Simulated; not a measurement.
The calculation used an electronic-structure code, DFT PBE, scalar-relativistic, plane waves, PAW. Each cell gets a short relaxation within its symmetry: 420 eV, a coarse mesh through Γ, smearing of 0.15 eV, at most 16 steps to 0.08 eV/Å and 0.8 GPa. Magnetic atoms start with parallel moments. Energies are free energies per atom, good to about 0.1 eV/atom between metallic cells, end volumes are rough, and groups of ends are read at 0.1 Å.

Two unrelaxed guesses for InCo3N4:

A.

Space group P4/mmm (No. 123). a = 3.589 Å, b = 3.589 Å, c = 6.579 Å, α = 90.00°, β = 90.00°, γ = 90.00°
| atom | site | symmetry | x | y | z |
| --- | --- | --- | --- | --- | --- |
| In | 1b | 4/mmm | 0.0000 | 0.0000 | 0.5000 |
| Co | 1a | 4/mmm | 0.0000 | 0.0000 | 0.0000 |
| Co | 2h | 4mm | 0.5000 | 0.5000 | 0.3508 |
| N | 4i | 2mm. | 0.5000 | 0.0000 | 0.1741 |

B.

Space group P4/mmm (No. 123). a = 3.331 Å, b = 3.331 Å, c = 8.057 Å, α = 90.00°, β = 90.00°, γ = 90.00°
```csv
atom,site,symmetry,x,y,z
In,1d,4/mmm,0.5000,0.5000,0.5000
Co,1c,4/mmm,0.5000,0.5000,0.0000
Co,2g,4mm,0.0000,0.0000,0.3011
N,4i,2mm.,0.0000,0.5000,0.1615
```

Question: Compare their energies before and after the relaxation.

Answer: As given, B is lower by 0.26 eV/atom. Relaxed, both reach the same group and a like arrangement, but the cells still differ (a = 3.341 Å, c = 7.437 Å against a = 3.366 Å, c = 7.290 Å), so at the screen's loose tolerances they are two strained forms of one type, 0.03 eV/atom apart, too close to order. A goes from P4/mmm at 10.6 Å³/atom to P4/mmm at 10.4 Å³/atom and gains 0.47 eV/atom. B goes from P4/mmm at 11.2 Å³/atom to P4/mmm at 10.3 Å³/atom and gains 0.18 eV/atom. The closest pair in A goes from Co–Co at 1.96 Å to Co–N at 1.86 Å. The closest pair in B goes from Co–N at 2.01 Å to Co–N at 1.86 Å. At the end, in A: In has 8 Co at 2.94 Å, 8 N at 3.07 Å and 4 In at 3.34 Å; Co on a site of symmetry 4/mmm is surrounded by 8 N at 2.03 Å; N is surrounded by 2 Co at 1.86 Å, 2 Co at 2.03 Å, 5 N at 2.29–2.36 Å and 2 In at 3.07 Å; 1 more site not described. The lowest end among all the guesses of this search lies 0.32 eV/atom under the better of the two.

The starting moments died out in these cells; another start or a finer mesh might hold them.

Timing: of two of the runs behind this (PBE cell relaxation; inputs of 8 atoms), the shorter took 75 s of wall time and the longer 81 s, on one thread of Arm Neoverse V2. Launch command: `dft run input.yaml --threads 1 --pin off --max-ram 2560MiB --backend cpu --events-out ev --progress --plain --runs-dir out`. The hosts were shared, so the times are rough. The program was a development build.
